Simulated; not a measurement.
## An added C started as a split pair with a Zn atom in zincblende ZnSe, 65 atoms, charge 0

The calculation used an electronic-structure code, DFT, PBEsol, PAW, plane waves.

Command:

```sh
dft run in.yaml --threads 8 --pin off --max-ram 118750MiB --runs-dir r --events-out ev --progress --plain --backend cuda --devices 0, --max-vram 170GiB
```

The input less its lattice and atoms:

```yaml
crystal:
  symmetry: { detect: false }
kpoints:
  mp_grid: { grid: [1, 1, 1], shift: [0.25, 0.25, 0.25] }
hamiltonian:
  xc: pbesol
scf:
  occupations: { method: fermi_dirac, width: 0.01 }
relax:
  f_tol: 0.03
  max_steps: 80
  escape_saddle: false
  adjacent_minimum: "off"
output:
  forces: true
  eigenvalues: true
  populations: true
```

Start:

```xyz
65
Lattice="11.2667 0.0000 0.0000 0.0000 11.2667 0.0000 0.0000 0.0000 11.2667" Properties=species:S:1:pos:R:3 pbc="T T T"
Zn   11.2587   11.2488    0.0225
Zn    0.0016   11.2639    5.6167
Zn    0.0131    5.6054    0.0061
Zn   11.2510    5.6041    5.6494
Zn    5.6328    0.0126    0.0004
Zn    5.6211    0.0298    5.6469
Zn    5.6418    5.6665   11.2596
Zn    4.8563    4.8685    5.6577
Zn    2.8399    2.8054   11.2658
Zn    2.8084    2.8452    5.6480
Zn    2.8092    8.4452    0.0154
Zn    2.7978    8.4258    5.6421
Zn    8.4371    2.8472   11.2624
Zn    8.4986    2.8304    5.6490
Zn    8.4164    8.4442    0.0062
Zn    8.4794    8.4579    5.6441
Zn    2.8424    0.0100    2.7965
Zn    2.7857   11.2630    8.4085
Zn    2.7928    5.6591    2.8033
Zn    2.7930    5.6314    8.4820
Zn    8.4740    0.0131    2.8453
Zn    8.4449    0.0026    8.4784
Zn    8.4570    5.6340    2.8120
Zn    8.4538    5.6244    8.4364
Zn   11.2593    2.8335    2.8107
Zn   11.2509    2.8077    8.4419
Zn   11.2586    8.4779    2.8129
Zn    0.0088    8.4589    8.4631
Zn    5.6531    2.7763    2.7979
Zn    5.6208    2.8032    8.4638
Zn    5.6694    8.4468    2.8346
Zn    5.6379    8.4773    8.4432
Se    1.4063    1.4112    1.3911
Se    1.4247    1.3772    7.0589
Se    1.4147    7.0319    1.3950
Se    1.4427    7.0721    7.0465
Se    7.0613    1.4263    1.4234
Se    7.0311    1.4112    7.0541
Se    7.0326    7.0446    1.3683
Se    7.0746    7.0290    7.0808
Se    4.2096    4.2058    1.3848
Se    4.2220    4.2379    7.0163
Se    4.2549    9.8668    1.3983
Se    4.2162    9.8398    7.0456
Se    9.8462    4.2621    1.3941
Se    9.8720    4.2131    7.0362
Se    9.8635    9.8972    1.3935
Se    9.8603    9.8337    7.0441
Se    4.2041    1.3973    4.2739
Se    4.2505    1.3870    9.8417
Se    4.2156    7.0403    4.2424
Se    4.1971    7.0460    9.8609
Se    9.8762    1.4317    4.2097
Se    9.8846    1.4124    9.8558
Se    9.8477    7.0151    4.2038
Se    9.8904    7.0101    9.8507
Se    1.3883    4.2221    4.2491
Se    1.3987    4.2280    9.8087
Se    1.3985    9.8642    4.2118
Se    1.4131    9.9066    9.8637
Se    7.0327    4.1924    4.1897
Se    7.0343    4.1850    9.8346
Se    7.0110    9.8843    4.2286
Se    7.0526    9.8733    9.8572
C     6.3905    6.3929    5.6375
```

Steps:

```csv
step,energy less the first (eV),largest force component (eV/Å)
start,0.000,26.967
1,-6.704,4.606
2,-8.001,1.038
3,-8.360,0.285
4,-8.499,0.310
5,-8.666,0.565
6,-8.952,0.904
7,-9.224,1.153
8,-9.478,0.661
9,-9.552,0.300
10,-9.573,0.083
11,-9.577,0.047
12,-9.578,0.062
13,-9.578,0.010
14,-9.578,0.010
```

A structure on the way, about -8.00 eV from the start:

```
Zn Se C
1.0
    11.26675    0.00000    0.00000
     0.00000   11.26675    0.00000
     0.00000    0.00000   11.26675
Zn Se C
32 32 1
Direct
  0.99969 0.99940 0.00138
  0.00024 0.99945 0.49828
  0.00032 0.49817 0.00009
  0.99920 0.49947 0.50061
  0.49982 0.00007 0.00037
  0.49952 0.00153 0.50079
  0.49985 0.50131 0.99985
  0.45359 0.45348 0.49197
  0.25147 0.24934 0.99969
  0.24465 0.24696 0.49948
  0.24959 0.75059 0.00137
  0.24755 0.74880 0.49945
  0.74967 0.25134 0.00008
  0.75194 0.24959 0.49993
  0.74858 0.74925 0.00030
  0.75425 0.75319 0.49857
  0.25125 0.00037 0.24847
  0.24848 0.99912 0.74802
  0.24705 0.50193 0.24765
  0.24523 0.50196 0.75386
  0.75099 0.00052 0.25202
  0.75067 0.00057 0.75129
  0.74826 0.50033 0.25128
  0.75171 0.49690 0.75341
  0.99969 0.25087 0.24894
  0.99906 0.24879 0.74979
  0.99930 0.75126 0.25004
  0.00067 0.75133 0.75107
  0.50124 0.24571 0.24735
  0.50089 0.24563 0.75265
  0.50250 0.74814 0.25281
  0.49716 0.75312 0.75323
  0.12508 0.12556 0.12409
  0.12335 0.12217 0.62570
  0.12314 0.62566 0.12297
  0.12479 0.62589 0.62524
  0.62684 0.12357 0.12375
  0.62532 0.12473 0.62517
  0.62437 0.62465 0.12366
  0.63519 0.63365 0.63123
  0.37426 0.37410 0.12444
  0.36105 0.36212 0.63806
  0.37682 0.87465 0.12536
  0.37439 0.87365 0.62419
  0.87425 0.37654 0.12461
  0.87505 0.37438 0.62471
  0.87428 0.87579 0.12438
  0.87691 0.87643 0.62568
  0.37362 0.12473 0.37641
  0.37501 0.12272 0.87434
  0.36874 0.62681 0.37241
  0.37294 0.62479 0.87555
  0.87643 0.12556 0.37428
  0.87559 0.12532 0.87555
  0.87446 0.62381 0.37401
  0.87606 0.62449 0.87450
  0.12383 0.37507 0.37533
  0.12394 0.37366 0.87370
  0.12463 0.87548 0.37346
  0.12522 0.87653 0.87589
  0.62653 0.36748 0.37076
  0.62348 0.37278 0.87467
  0.62402 0.87602 0.37578
  0.62600 0.87534 0.87458
  0.57462 0.57324 0.48889
```

End:

```xyz
65
Lattice="11.2667 0.0000 0.0000 0.0000 11.2667 0.0000 0.0000 0.0000 11.2667" Properties=species:S:1:pos:R:3 pbc="T T T"
Zn   11.2491   11.2497   11.2166
Zn   11.2128   11.2126    5.6347
Zn    0.0606    5.5637    0.0368
Zn   11.2349    5.6230    5.6066
Zn    5.5637    0.0605    0.0360
Zn    5.6212   11.2358    5.6068
Zn    5.6037    5.6040    0.0154
Zn    5.7755    5.7752    5.6257
Zn    2.7890    2.7892   11.2366
Zn    2.8337    2.8344    5.6317
Zn    2.7135    8.4459   11.2447
Zn    2.7922    8.4065    5.5961
Zn    8.4463    2.7145   11.2449
Zn    8.4059    2.7914    5.5962
Zn    8.4351    8.4334    0.0007
Zn    8.2839    8.2864    5.2863
Zn    2.7849   11.2603    2.8044
Zn    2.7670   11.2421    8.4070
Zn    2.8067    5.5976    2.8272
Zn    2.7828    5.5786    8.3822
Zn    8.4604    0.0222    2.7727
Zn    8.4402   11.1711    8.3550
Zn    8.4479    5.5626    2.7477
Zn    8.5706    5.3720    8.7296
Zn   11.2599    2.7855    2.8045
Zn   11.2410    2.7685    8.4065
Zn    0.0221    8.4590    2.7733
Zn   11.1704    8.4398    8.3549
Zn    5.5987    2.8060    2.8267
Zn    5.5785    2.7836    8.3818
Zn    5.5624    8.4489    2.7452
Zn    5.3719    8.5712    8.7315
Se    1.3791    1.3796    1.3727
Se    1.3886    1.3895    6.9906
Se    1.4125    7.0118    1.4171
Se    1.3712    7.0158    7.0102
Se    7.0123    1.4117    1.4163
Se    7.0153    1.3708    7.0105
Se    7.0158    7.0157    1.3827
Se    7.4729    7.4741    7.9865
Se    4.1831    4.1826    1.3983
Se    4.2805    4.2811    6.9718
Se    4.1466    9.8543    1.3514
Se    4.2004    9.8143    7.0242
Se    9.8536    4.1475    1.3525
Se    9.8131    4.2017    7.0233
Se    9.8532    9.8525    1.3805
Se    9.7381    9.7384    6.8729
Se    4.1938    1.3841    4.2182
Se    4.1749    1.3872    9.8082
Se    4.2054    7.0288    4.1824
Se    4.0939    6.9572    9.9129
Se    9.8487    1.3951    4.2138
Se    9.8220    1.3402    9.7827
Se    9.9075    6.9744    4.0807
Se    9.9362    7.0043    9.9334
Se    1.3834    4.1946    4.2187
Se    1.3868    4.1748    9.8084
Se    1.3951    9.8485    4.2135
Se    1.3393    9.8222    9.7829
Se    7.0281    4.2036    4.1829
Se    6.9573    4.0943    9.9128
Se    6.9726    9.9088    4.0797
Se    7.0056    9.9352    9.9337
C     7.0774    7.0793    6.2482
```

The calculation finished and met its thresholds.

Time: 15 s of wall time on one NVIDIA GB200 with 8 processor threads, on a host shared with other runs; peak host memory 2.1 GiB.

Q: How much energy did the relaxation gain, and which atom moved most?

A: 9.58 eV in 14 steps, from a start with small random displacements (neighbours that lie too close to an added atom are first pushed off); atom 8 (Zn) moved 1.29 Å, the median atom 0.08 Å (drift of the whole cell removed).

The one k point has no symmetry partners, which can distort the end along one axis.
